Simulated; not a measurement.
One structure, 3 elements: Ba3O, Ba3S, Ba3Te

Plane-wave DFT with scalar-relativistic PAW potentials, cutoff 420 eV, Γ-centred meshes chosen by cell and gap, Gaussian smearing with energies taken to zero width. Every cell was relaxed (cell and atoms) in a run of its own, within the symmetry of its start. Functional: PBE.

All members share space group Fm-3m and the same sites; only the element on one set of sites changes (O, S, Te). Members needn't be the stable form of their composition. Energies over the elements, where given, are against the elements' standard states in the same functional (H₂, N₂, O₂ and halogens uncorrected, Hg as a solid). The first member:

Space group Fm-3m (No. 225). a = 8.027 Å, b = 8.027 Å, c = 8.027 Å, α = 90.00°, β = 90.00°, γ = 90.00°
```json
{"atom": "Ba", "site": "4b", "symmetry": "m-3m", "x": "0.5000", "y": "0.0000", "z": "0.0000"}
{"atom": "Ba", "site": "8c", "symmetry": "-43m", "x": "0.2500", "y": "0.7500", "z": "0.7500"}
{"atom": "O", "site": "4a", "symmetry": "m-3m", "x": "0.0000", "y": "0.0000", "z": "0.0000"}
```

Question: How do size, gap and binding change down the group?

Answer:
```tsv
compound	V (Å³/atom)	a (Å)	energy over elements (eV/atom)
Ba3O	32.32	8.027	0.234
Ba3S	40.00	8.618	-0.133
Ba3Te	45.18	8.975	-0.368
```

Over the series the volume grows at each step down the group; all are metallic on the mesh; binding against the elements strengthens.

Spin-orbit coupling is left out, which matters for the bands of heavy elements. Spin polarisation was left out, and a magnetic state may lie lower.

Time and hardware: 7 timed runs behind this took 3.5 to 40 s of wall time each (median 17 s), on 1 to 10 threads of various Arm Neoverse and Intel Xeon processors (where recorded). Launch command of the longest: `dft run input.yaml --threads 1 --pin off --max-ram 2560MiB --backend cpu --events-out ev --progress --plain --runs-dir out`. Some hosts were shared with other jobs. The program was a development build.
